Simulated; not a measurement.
Computed with an electronic-structure code, DFT PBE, scalar-relativistic, plane waves, PAW. All cells share a 420 eV cutoff and Γ-centred k meshes spaced at most about 0.3 Å⁻¹ (2π included). No spin polarisation in the final relaxations.

Temperature and zero-point effects are left out. All come from trial cells, and lower structures may exist.

Question: Order these relaxed structures of SnPbSe2 by energy, lowest first, with the energy over the lowest of them.
A.

```
Sn Pb Se
1.0
     4.38134    0.00000    0.00000
     0.00000    4.33619    0.00000
    -0.06012    0.00000    6.19257
Sn Pb Se
1 1 2
Direct
  0.47595 0.50000 0.51661
  0.99307 0.00000 0.00754
  0.02800 0.00000 0.49742
  0.50297 0.50000 0.97842
```

B.

```
Sn Pb Se
1.0
     4.38824    0.00000    0.00000
     0.00000    2.15939    6.09085
     0.00000   -2.15939    6.09085
Sn Pb Se
1 1 2
Direct
  0.50000 0.63338 0.63338
  0.00000 0.37349 0.37349
  0.00000 0.13748 0.13748
  0.50000 0.85566 0.85566
```

Answer: A (0 meV/atom), B (27 meV/atom). Forms: A Sn and Pb ordered on rock salt sites, Pm; B Amm2. Counting Se atoms around Pb and Sn (those within 1.25 times the shortest such distance or 1.15 times the sum of covalent radii; a plus sign parts nearer from farther groups): A has Sn 3+3, Pb 6; B has Sn 1+4, Pb 5.

Weakly bound directions are ill-defined at this level, which has no dispersion term (Amm2), and this can change margins and order among such cells. These runs have no spin–orbit coupling, which can matter for Pb. Cells relaxed within their symmetry can be saddle points. Some structure types and database cells were kept out of the candidates from the start, so a known form may be missing.

Of two of the runs behind this (PBE cell relaxation; inputs of 4 atoms), the shorter took 2 min of wall time and the longer 5.5 min, on one thread of Arm Neoverse V1 or Arm Neoverse V2. Launch command: `dft run input.yaml --threads 1 --pin off --max-ram 3072MiB --backend cpu --events-out ev --progress --plain --runs-dir out`. The hosts were shared with other jobs. The program was a development build.
